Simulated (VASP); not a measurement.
# Rb, equation of state: which settings are enough?

Rb, Im-3m (no. 229), 1 atom in the cell. R2SCAN; PAW potentials Rb_sv_GW (PBE set). VASP 6.6.1.

Wanted: equilibrium volume within 0.125 %; bulk modulus within 1 %.

What the run is for: choice of potentials; Volumes (times the given one): 0.91, 0.94, 0.97, 1, 1.03, 1.06, 1.09.

## Potentials and cutoff

| Potentials and cutoff | Equilibrium volume (Å³/atom) | Bulk modulus (GPa) | Time (s) |
|---|---|---|---|
| Rb_sv_GW, ENCUT 450 | 95.18 | 2.656 | 1336 |
| Rb_sv, ENCUT 450 | 95.38 | 2.632 | 1310 |
| Rb_pv, ENCUT 450 | 95.55 | 2.641 | 1078 |

## Question

For each series: keep the first row unless others stay within the tolerance and take at least 30 % less time, and then take the fastest.

## Answer

- Potentials and cutoff: Rb_sv_GW, ENCUT 450

The chosen settings are those of the reference run.

## The input

INCAR:
```
SYSTEM = Rb
ALGO = Normal ; EDIFF = 1E-7
ENCUT = 450 ; GGA_COMPAT = .FALSE.
ISIF = 2 ; ISMEAR = 1
LASPH = .TRUE. ; LCHARG = .FALSE.
LMIXTAU = .TRUE. ; LREAL = .FALSE.
LWAVE = .FALSE. ; METAGGA = R2SCAN
NELM = 120 ; NSW = 0
PREC = Accurate ; SIGMA = 0.1
```

KPOINTS:
```
k-points
0
Gamma
  8 8 8
```

POSCAR.step1:
```
Rb
1.0
   -2.7157685336      2.7157685336      2.7157685336
    2.7157685336     -2.7157685336      2.7157685336
    2.7157685336      2.7157685336     -2.7157685336
Rb
1
Direct
    0.0000000000      0.0000000000      0.0000000000
```

POSCAR.step2:
```
Rb
1.0
   -2.7452900697      2.7452900697      2.7452900697
    2.7452900697     -2.7452900697      2.7452900697
    2.7452900697      2.7452900697     -2.7452900697
Rb
1
Direct
    0.0000000000      0.0000000000      0.0000000000
```

POSCAR.step3:
```
Rb
1.0
   -2.7741899836      2.7741899836      2.7741899836
    2.7741899836     -2.7741899836      2.7741899836
    2.7741899836      2.7741899836     -2.7741899836
Rb
1
Direct
    0.0000000000      0.0000000000      0.0000000000
```

POSCAR.step4:
```
Rb
1.0
   -2.8025000000      2.8025000000      2.8025000000
    2.8025000000     -2.8025000000      2.8025000000
    2.8025000000      2.8025000000     -2.8025000000
Rb
1
Direct
    0.0000000000      0.0000000000      0.0000000000
```

POSCAR.step5:
```
Rb
1.0
   -2.8302493294      2.8302493294      2.8302493294
    2.8302493294     -2.8302493294      2.8302493294
    2.8302493294      2.8302493294     -2.8302493294
Rb
1
Direct
    0.0000000000      0.0000000000      0.0000000000
```

POSCAR.step6:
```
Rb
1.0
   -2.8574649348      2.8574649348      2.8574649348
    2.8574649348     -2.8574649348      2.8574649348
    2.8574649348      2.8574649348     -2.8574649348
Rb
1
Direct
    0.0000000000      0.0000000000      0.0000000000
```

POSCAR.step7:
```
Rb
1.0
   -2.8841717626      2.8841717626      2.8841717626
    2.8841717626     -2.8841717626      2.8841717626
    2.8841717626      2.8841717626     -2.8841717626
Rb
1
Direct
    0.0000000000      0.0000000000      0.0000000000
```

Commands (each step's output is kept before the next begins):
```
cat potpaw_PBE.64/Rb_sv_GW/POTCAR > POTCAR
cp POSCAR.step1 POSCAR
mpirun -np 1 vasp_std > vasp.out
cp POSCAR.step2 POSCAR
mpirun -np 1 vasp_std > vasp.out
cp POSCAR.step3 POSCAR
mpirun -np 1 vasp_std > vasp.out
cp POSCAR.step4 POSCAR
mpirun -np 1 vasp_std > vasp.out
cp POSCAR.step5 POSCAR
mpirun -np 1 vasp_std > vasp.out
cp POSCAR.step6 POSCAR
mpirun -np 1 vasp_std > vasp.out
cp POSCAR.step7 POSCAR
mpirun -np 1 vasp_std > vasp.out
```

Limits: Total energies under different potentials can't be compared; the cell and the gap can.

The chosen input took VASP 6.6.1 1336 s on 1 core (AMD EPYC 7R13 (Zen 3)), a shared host.
